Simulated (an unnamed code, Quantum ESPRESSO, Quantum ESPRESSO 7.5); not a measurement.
# Evanescent states of ZnSe, zinc blende type, lattice constant set to 5.653 Å

Wanted: the complex band structure of ZnSe, zinc blende type, lattice constant set to 5.653 Å, as for a tunnel barrier.

Main program and level: Quantum ESPRESSO 7.5; plane-wave DFT, LDA, GBRV ultrasoft pseudopotentials (cross-check by the unnamed code with PAW datasets).

### 1. Set-up

The structure is cubic, space group F-43m (No. 216). The conventional cell has a = 5.653 Å, b = 5.653 Å, c = 5.653 Å, α = 90.00°, β = 90.00°, γ = 90.00°. Nearest to Zn lie 4 Se at 2.45 Å. Nearest to Se lie 4 Zn at 2.45 Å. Farther neighbours and most contacts between anions are not listed.

### 2. Ground state

pwcond needs a cell whose third axis lies along the current and stands perpendicular to the other two.

scf.in

```
&control
  prefix = 'scf'
  outdir = './out'
  pseudo_dir = './pseudo'
  calculation = 'scf'
  tprnfor = .true.
/
&system
  ibrav = 0
  nat = 4
  ntyp = 2
  ecutwfc = 40
  ecutrho = 200
  occupations = 'fixed'
  nbnd = 30
/
&electrons
  conv_thr = 1e-09
  mixing_beta = 0.6
  electron_maxstep = 120
/
ATOMIC_SPECIES
  Zn  65.3800  zn_lda_v1.uspp.F.UPF
  Se  78.9710  se_lda_v1.uspp.F.UPF
CELL_PARAMETERS angstrom
  3.99727463404755 0.00000000000000 0.00000000000000
  0.00000000000000 3.99727463404755 0.00000000000000
  0.00000000000000 0.00000000000000 5.65300000000000
ATOMIC_POSITIONS crystal
  Zn  0.000000000000 0.000000000000 0.000000000000
  Se  0.500000000000 0.000000000000 0.250000000000
  Zn  0.500000000000 0.500000000000 0.500000000000
  Se  0.000000000000 0.500000000000 0.750000000000
K_POINTS automatic
  6 6 6 0 0 0
```

Command:

```sh
$ OMP_NUM_THREADS=1 mpirun -n 2 pw.x -nk 2 -in scf.in > scf.out
```

What it wrote:

```text
Program PWSCF v.7.5 starts
[citation notice left out]

     Parallel version (MPI & OpenMP), running on       2 processor cores
     Number of MPI processes:                 2
     Threads/MPI process:                     1

     MPI processes distributed on     1 nodes
[...]
Current dimensions of program PWSCF are:
     Max number of different atomic species (ntypx) = 10
     Max number of k-points (npk) =  40000
     Max angular momentum in pseudopotentials (lmaxx) =  4
     Found identity + ( -0.5000 -0.5000 -0.5000) symmetry
     This is a supercell, fractional translations are disabled
     Message from routine setup:
     using ibrav=0 with symmetry is DISCOURAGED, use correct ibrav instead

     K-points division:     npool     =       2
     Subspace diagonalization in iterative solution of the eigenvalue problem:
     a serial algorithm will be used

     G-vector sticks info
     --------------------
     sticks:   dense  smooth     PW     G-vecs:    dense   smooth      PW
     Sum         901     725    221                28933    20895    3531

     Using Slab Decomposition

     bravais-lattice index     =            0
     lattice parameter (alat)  =       7.5538  a.u.
     unit-cell volume          =     609.5419 (a.u.)^3
     number of atoms/cell      =            4
     number of atomic types    =            2
     number of electrons       =        52.00
     number of Kohn-Sham states=           30
     kinetic-energy cutoff     =      40.0000  Ry
     charge density cutoff     =     200.0000  Ry
     scf convergence threshold =      1.0E-09
     mixing beta               =       0.6000
     number of iterations used =            8  plain     mixing
     Exchange-correlation= SLA  PZ   NOGX NOGC
                           (   1   1   0   0   0   0   0)

     celldm(1)=   7.553754  celldm(2)=   0.000000  celldm(3)=   0.000000
     celldm(4)=   0.000000  celldm(5)=   0.000000  celldm(6)=   0.000000

     crystal axes: (cart. coord. in units of alat)
               a(1) = (   1.000000   0.000000   0.000000 )
               a(2) = (   0.000000   1.000000   0.000000 )
               a(3) = (   0.000000   0.000000   1.414214 )

     reciprocal axes: (cart. coord. in units 2 pi/alat)
               b(1) = (  1.000000  0.000000  0.000000 )
               b(2) = (  0.000000  1.000000  0.000000 )
               b(3) = (  0.000000  0.000000  0.707107 )

     PseudoPot. # 1 for Zn read from file:
     ./pseudo/zn_lda_v1.uspp.F.UPF
     Pseudo is Ultrasoft, Zval = 20.0
     Generated by new atomic code, or converted to UPF format
     Using radial grid of  943 points,  6 beta functions with:
                l(1) =   0
                l(2) =   0
                l(3) =   1
                l(4) =   1
                l(5) =   2
                l(6) =   2
     Q(r) pseudized with  8 coefficients,  rinner =    1.100   1.100   1.100
                                                       1.100   1.100

     PseudoPot. # 2 for Se read from file:
     ./pseudo/se_lda_v1.uspp.F.UPF
     Pseudo is Ultrasoft + core correction, Zval =  6.0
     Generated by new atomic code, or converted to UPF format
     Using radial grid of  877 points,  6 beta functions with:
                l(1) =   0
                l(2) =   0
                l(3) =   1
                l(4) =   1
                l(5) =   2
                l(6) =   2
     Q(r) pseudized with  8 coefficients,  rinner =    1.300   1.300   1.300
                                                       1.300   1.300

     atomic species   valence    mass     pseudopotential
     Zn               20.00    65.38000     Zn( 1.00)
     Se                6.00    78.97100     Se( 1.00)

      8 Sym. Ops. (no inversion) found

   Cartesian axes

     site n.     atom                  positions (alat units)
         1        Zn     tau(   1) = (   0.0000000   0.0000000   0.0000000  )
         2        Se     tau(   2) = (   0.5000000   0.0000000   0.3535534  )
         3        Zn     tau(   3) = (   0.5000000   0.5000000   0.7071068  )
         4        Se     tau(   4) = (   0.0000000   0.5000000   1.0606602  )

     number of k points=    40
                       cart. coord. in units 2pi/alat
        k(    1) = (   0.0000000   0.0000000   0.0000000), wk =   0.0092593
        k(    2) = (   0.0000000   0.0000000   0.1178511), wk =   0.0185185
        k(    3) = (   0.0000000   0.0000000   0.2357023), wk =   0.0185185
        k(    4) = (   0.0000000   0.0000000  -0.3535534), wk =   0.0092593
        k(    5) = (   0.0000000   0.1666667   0.0000000), wk =   0.0370370
        k(    6) = (   0.0000000   0.1666667   0.1178511), wk =   0.0740741
        k(    7) = (   0.0000000   0.1666667   0.2357023), wk =   0.0740741
        k(    8) = (   0.0000000   0.1666667  -0.3535534), wk =   0.0370370
        k(    9) = (   0.0000000   0.3333333   0.0000000), wk =   0.0370370
        k(   10) = (   0.0000000   0.3333333   0.1178511), wk =   0.0740741
[...]
k(   40) = (  -0.5000000  -0.5000000  -0.3535534), wk =   0.0092593

     Dense  grid:    28933 G-vectors     FFT dimensions: (  36,  36,  50)

     Smooth grid:    20895 G-vectors     FFT dimensions: (  32,  32,  45)

     Estimated max dynamical RAM per process >      89.63 MB

     Estimated total dynamical RAM >     172.21 MB

     Initial potential from superposition of free atoms

     starting charge      51.9997, renormalised to      52.0000
     Starting wfcs are   34 randomized atomic wfcs

     total cpu time spent up to now is        1.5 secs

     per-process dynamical memory:    52.8 Mb

     Self-consistent Calculation

     iteration #  1     ecut=    40.00 Ry     beta= 0.60
     Davidson diagonalization with overlap
     ethr =  1.00E-02,  avg # of iterations =  3.1

     Threshold (ethr) on eigenvalues was too large:
     Diagonalizing with lowered threshold

     Davidson diagonalization with overlap
     ethr =  2.71E-04,  avg # of iterations =  2.2

     total cpu time spent up to now is        3.8 secs

     total energy              =   -1008.99608723 Ry
     estimated scf accuracy    <       0.14111259 Ry

     iteration #  2     ecut=    40.00 Ry     beta= 0.60
[...]
total energy              =   -1009.03275788 Ry
     estimated scf accuracy    <       0.07692985 Ry

     iteration #  3     ecut=    40.00 Ry     beta= 0.60
[...]
total energy              =   -1009.04855387 Ry
     estimated scf accuracy    <       0.00202990 Ry

     iteration #  4     ecut=    40.00 Ry     beta= 0.60
[...]
total energy              =   -1009.04872172 Ry
     estimated scf accuracy    <       0.00018812 Ry

     iteration #  5     ecut=    40.00 Ry     beta= 0.60
[...]
total energy              =   -1009.04875458 Ry
     estimated scf accuracy    <       0.00000137 Ry

     iteration #  6     ecut=    40.00 Ry     beta= 0.60
[...]
total energy              =   -1009.04876283 Ry
     estimated scf accuracy    <       0.00000040 Ry

     iteration #  7     ecut=    40.00 Ry     beta= 0.60
[...]
total energy              =   -1009.04876296 Ry
     estimated scf accuracy    <       0.00000006 Ry

     iteration #  8     ecut=    40.00 Ry     beta= 0.60
[...]
total energy              =   -1009.04876296 Ry
     estimated scf accuracy    <       0.00000004 Ry

     iteration #  9     ecut=    40.00 Ry     beta= 0.60
[...]
total energy              =   -1009.04876297 Ry
     estimated scf accuracy    <          2.1E-09 Ry

     iteration # 10     ecut=    40.00 Ry     beta= 0.60
[...]
End of self-consistent calculation

          k = 0.0000 0.0000 0.0000 (  2589 PWs)   bands (ev):

  -118.3385-118.3385 -72.9704 -72.9702 -72.9701 -72.9701 -72.9700 -72.9700
    -7.2406  -6.1602  -0.5475  -0.5475  -0.5475  -0.5180  -0.2944  -0.2944
    -0.1778  -0.1775  -0.1286   0.0016   1.2681   3.9012   3.9012   6.1361
     6.1368   6.1368   7.1902   8.9255   9.4530  11.8378

          k = 0.0000 0.0000 0.1179 (  2597 PWs)   bands (ev):

  -118.3385-118.3385 -72.9704 -72.9702 -72.9701 -72.9701 -72.9701 -72.9701
    -7.1786  -6.2458  -0.5520  -0.5340  -0.5340  -0.5243  -0.3158  -0.3158
    -0.1833  -0.1743  -0.1319  -0.0814   1.5657   4.0194   4.0194   5.2975
     5.9270   5.9270   8.0891   9.0390   9.5899  11.4329

          k = 0.0000 0.0000 0.2357 (  2606 PWs)   bands (ev):

  -118.3385-118.3385 -72.9704 -72.9703 -72.9701 -72.9701 -72.9701 -72.9701
    -7.0031  -6.4677  -0.5604  -0.5432  -0.4951  -0.4951  -0.3702  -0.3702
    -0.1967  -0.1776  -0.1653  -0.1408   2.2618   4.1876   4.3547   4.3547
     5.4273   5.4273   9.2728   9.3770   9.9083  10.6578

          k = 0.0000 0.0000-0.3536 (  2598 PWs)   bands (ev):

  -118.3385-118.3385 -72.9703 -72.9703 -72.9701 -72.9701 -72.9701 -72.9701
    -6.7469  -6.7469  -0.5600  -0.5600  -0.4365  -0.4365  -0.4365  -0.4365
    -0.2048  -0.2048  -0.1531  -0.1531   3.1610   3.1610   4.8537   4.8537
     4.8537   4.8537   9.9235   9.9235   9.9906   9.9906

          k = 0.0000 0.1667 0.0000 (  2607 PWs)   bands (ev):

  -118.3385-118.3385 -72.9704 -72.9702 -72.9702 -72.9701 -72.9701 -72.9701
    -7.1193  -6.1629  -0.5434  -0.5312  -0.5225  -0.4807  -0.3146  -0.2835
    -0.1837  -0.1751  -0.1427   0.0604   1.2917   3.2923   4.0860   4.6730
     5.7035   6.0497   8.4315   9.3170  10.5340  11.5743

          k = 0.0000 0.1667 0.1179 (  2615 PWs)   bands (ev):

  -118.3385-118.3385 -72.9704 -72.9702 -72.9702 -72.9701 -72.9701 -72.9701
    -7.0627  -6.2358  -0.5323  -0.5208  -0.5207  -0.4834  -0.3354  -0.3025
    -0.1797  -0.1794  -0.1422  -0.0223   1.4877   3.4984   4.1478   4.1932
     5.8763   5.8768   8.5128   9.4373  10.6216  11.8749

[...]
highest occupied, lowest unoccupied level (ev):     6.1368    7.1902

!    total energy              =   -1009.04876297 Ry
     estimated scf accuracy    <          1.1E-10 Ry

     The total energy is the sum of the following terms:
     one-electron contribution =    -938.12441799 Ry
     hartree contribution      =     481.06833909 Ry
     xc contribution           =    -141.70679323 Ry
     ewald contribution        =    -410.28589084 Ry

     convergence has been achieved in  10 iterations

     Forces acting on atoms (cartesian axes, Ry/au):

     atom    1 type  1   force =     0.00000000    0.00000000    0.00000000
     atom    2 type  2   force =     0.00000000    0.00000000    0.00000000
     atom    3 type  1   force =     0.00000000    0.00000000    0.00000000
     atom    4 type  2   force =     0.00000000    0.00000000   -0.00000000

     Total force =     0.000000     Total SCF correction =     0.000000
     SCF correction compared to forces is large: reduce conv_thr to get better values

[...]
=------------------------------------------------------------------------------=
   JOB DONE.
=------------------------------------------------------------------------------=
```

The job ended after 20 s (2 MPI ranks of AMD EPYC 9R14 (Zen 4), shared host; peak memory 0.21 GiB).

Read from the output:

* free energy: -13728.8078 eV
* valence top, on the run's zero: 6.137 eV
* conduction bottom, on the run's zero: 7.190 eV
* gap by band count: 1.053 eV

The program's own clock; routines nest. Time by routine:

| routine | wall time (s) | calls |
| --- | --- | --- |
| PWSCF | 18.9 | 1 |
| electrons | 17.19 | 1 |
| c_bands | 13.69 | 11 |
| cegterg | 11.4 | 220 |
| h_psi | 8.35 | 1015 |
| fftw | 7.34 | 45780 |
| vloc_psi | 6.98 | 1015 |
| sum_band | 2.59 | 11 |
| init_run | 1.33 | 1 |
| calbec | 0.96 | 1315 |
| newd | 0.92 | 11 |
| h_psi:calbec | 0.68 | 1015 |
| s_psi | 0.6 | 1015 |
| add_vuspsi | 0.6 | 1015 |

The run needed 10 iterations to bring the estimated error under 1e-09 Ry.

(Continued in part 2 of 4.)

[Logs are printed without paths, hosts, clocks, repeated set-up lines and the standing remarks that a program may print on its own settings, such as how far it seeks lower states.]

[Hosts, paths, dates, database ids (printed as entryN), source tags and the programs' standing remarks are cut or masked in the printed files.]

[Maps of the electrostatic potential energy from the unnamed code leave out the sawtooth potential of an applied field or a dipole correction, so their vacuum need not be flat; planar profiles and work functions include it.]
